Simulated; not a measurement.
KYSe2 as one 4-atom ordering (R-3m) on the rocksalt lattice was relaxed with 3 functionals, cell and atoms free, the symmetry of the start kept (meshes: PBE 6×6×6, r2SCAN 6×6×6, PBEsol 6×6×6). (Calculated; spin-unpolarised; the phase may be known or hypothetical.)

The PBEsol result:
```
K Y Se
1.0
     2.07356    1.19717    7.54445
    -2.07356    1.19717    7.54445
     0.00000   -2.39435    7.54445
K Y Se
1 1 2
Cartesian
  2.0736 1.1972 7.5444
  0.0000 0.0000 11.3167
  0.0000 0.0000 5.3337
  0.0000 0.0000 17.2996
```

It is trigonal, R-3m (No. 166); a = 4.147 Å, c = 22.633 Å in the conventional setting, 28.09 Å³ an atom. Around K lie 6 Se at 3.26 Å; around Y lie 6 Se at 2.86 Å; around Se lie 3 Y at 2.86 Å and 3 K at 3.26 Å.

Problem. Order the functionals by the relaxed volume, smallest first.
A. PBEsol
B. r2SCAN
C. PBE

Solution. A (28.09 Å³/atom), B (29.07 Å³/atom), C (29.47 Å³/atom).

Problem. What lattice does PBE give?

Solution. a = 4.212 Å, c = 23.011 Å; the volume differs by +4.9 % from PBEsol's. Around K lie 6 Se at 3.32 Å; around Y lie 6 Se at 2.90 Å; around Se lie 3 Y at 2.90 Å and 3 K at 3.32 Å.

Problem. How does the cell change with r2SCAN?

Solution. a = 4.200 Å, c = 22.831 Å; the volume differs by +3.5 % from PBEsol's. Around K lie 6 Se at 3.30 Å; around Y lie 6 Se at 2.89 Å; around Se lie 3 Y at 2.89 Å and 3 K at 3.30 Å.

Problem. Held at the r2SCAN cell, what mean stress does PBE find, and does its sign point to its own minimum?

Solution. Yes. PBE +0.54 GPa, and its relaxed volume is +1.4 % from r2SCAN's. Compression counts positive, so a positive stress asks for a larger cell.

Wall time of the runs with 4 atoms in the input: PBE band structure, 19 s; PBEsol relaxation, 44 s; PBE relaxation, 60 s; r2SCAN relaxation, 84 s. They ran on 2 threads of AMD EPYC (Zen 3). Launch command: `dft run input.yaml --threads 2 --pin off --max-ram 2211MiB --backend cpu --events-out ev --progress --plain --runs-dir out`. Each time covers all that its run computed. The hosts were shared, and the program was a development build.
